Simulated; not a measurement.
## Is this Zr₃Mo structure a true minimum?

Theory: DFT PBE, scalar-relativistic, plane waves, PAW. Settings: cutoff 420 eV, Γ-centred mesh 10×10×10 on the computed 4-atom cell, Gaussian smearing of 0.10 eV; no spin polarisation.

The cell below (4 atoms, Pm-3m (No. 221)) is relaxed within its symmetry. It is a trial structure, and others of Zr₃Mo can lie lower.

```xyz
4
Lattice="4.3769 0.0000 0.0000 0.0000 4.3769 0.0000 0.0000 0.0000 4.3769" Properties=species:S:1:pos:R:3 pbc="T T T"
Zr    0.0000    2.1885    2.1885
Zr    2.1885    0.0000    2.1885
Zr    2.1885    2.1885    0.0000
Mo    0.0000    0.0000    0.0000
```

For the test a repeat of it with 8 atoms was strained at random by about 1.5 %, the atoms were moved at random (σ = 0.10 Å), and all was relaxed without symmetry on a coarse k mesh with 0.1 eV smearing.

The k mesh leaves about 4 meV/atom of noise in metals.

Task: What happens?

Result: It doesn't return. The energy falls by 106 meV/atom on that mesh, the volume changes by -1.4 %, and the end has space group Pmc2_1 (No. 26) at a loose tolerance.

Cost: 3 runs of about 21 core-minutes in all, on Arm Neoverse V1 (shared hosts).